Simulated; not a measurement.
**Two states of CrHF₂**

```yaml
crystal:
  lattice:
    - [5.17882, 0.00000, 0.00000]
    - [0.00000, 4.57694, 0.00000]
    - [0.00000, 0.00000, 3.14917]
  atoms:
    - { symbol: Cr, position: [0.00000, 0.25600, 0.00000] }
    - { symbol: Cr, position: [0.50000, 0.74400, 0.50000] }
    - { symbol: F, position: [0.36400, 0.46900, 0.00000] }
    - { symbol: F, position: [0.86400, 0.53100, 0.50000] }
    - { symbol: F, position: [0.66700, 0.00300, 0.00000] }
    - { symbol: F, position: [0.16700, 0.99700, 0.50000] }
    - { symbol: H, position: [0.52750, 0.21100, 0.00000] }
    - { symbol: H, position: [0.02750, 0.78900, 0.50000] }
```

Level: r2SCAN, with U_eff = 1.38 eV on Cr d (all-electron-ortho-atomic projectors); 500 eV; 4×4×6 Γ-centred mesh; fermi-dirac occupations (width 0.1 eV); the program, fixed geometry.

State A: Cr1 up, Cr2 down (collinear spin). State B: Cr1 up, Cr2 up (collinear spin).

**Question.** Compare the two self-consistent states.

**Answer.** State B is lower by 13.9 meV an atom at zero smearing; in free energy at this smearing B lies -12.2 meV an atom from A.

```
state  free energy (meV/atom)  largest moment in a small sphere (μB)  net moment (μB/cell)  gap on mesh (eV)  pressure (GPa)  largest force (eV/Å)
    A                    12.2                                   3.61                  0.00             metal            20.8                  2.37
    B                     0.0                                   3.62                  9.60             metal            21.0                  2.27
```

Origin: a known structure type with other elements, at an estimated volume, so it need not be a known compound. Caveats: another magnetic order, which this cell may not hold, can open a gap; the k mesh is coarse if the cell is a metal; atoms or cell far from equilibrium.

Run times: of two timed runs behind this (inputs of 8 atoms), the shorter took 81 s of wall time and the longer 85 s, on one thread (processor not recorded). The program was a development build.
